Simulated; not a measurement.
**What DFT gives for Rb2TiBr6**

```
CELL_PARAMETERS angstrom
0.00000 5.03179 5.03179
5.03179 0.00000 5.03179
5.03179 5.03179 0.00000
ATOMIC_POSITIONS crystal
Ti 0.00000 0.00000 0.00000
Rb 0.25000 0.25000 0.25000
Rb 0.75000 0.75000 0.75000
Br 0.75000 0.25000 0.25000
Br 0.25000 0.75000 0.25000
Br 0.25000 0.75000 0.75000
Br 0.75000 0.25000 0.75000
Br 0.25000 0.25000 0.75000
Br 0.75000 0.75000 0.25000
```

Single point with r2SCAN, no spin polarisation. Cutoff 500 eV, PAW datasets, 5×5×5 Γ-centred k mesh, gaussian filling (width 0.0206 eV).

(1) Where is the largest force?

(2) Is the cell too large or too small?

(3) What do density and ELF say about some of the short contacts?

(4) Is there a gap, and of what kind?

(5) What is the character of the valence top and the conduction bottom?

Origin: a known structure type with other elements, at an estimated volume, so it need not be a known compound.

## Answers

(1) The largest is on Br4 (and as large on other atoms): 0.37 eV/Å, components (-0.37, 0.00, 0.00). It makes 0° with the line to a nearest neighbour, Ti1 at 2.52 Å, pointing towards it.

(2) The pressure is 2.5 GPa (compression positive), so with the atoms held at these fractions the cell would first expand.

(3) Ti–Br at 2.52 Å: least valence density 0.43 e/Å³ and ELF 0.32 there. Rb–Br at 3.56 Å: least valence density 0.05 e/Å³ and ELF 0.03 there, a closed-shell (ionic or weak) contact. Both are smooth PAW fields, read partly inside the augmentation spheres.

(4) The gap is 1.55 eV, indirect (the least direct gap found is 1.58 eV). A semilocal functional usually gives too small a gap.

(5) Within 0.7 eV of the edges, the states project mainly on Br p (98 %) below the gap and on Ti d (82 %) and Br p (16 %) above it.

Cost: the run behind this (9 atoms in its input) took 1.7 min (wall time) on one thread (processor not recorded). The program was a development build.
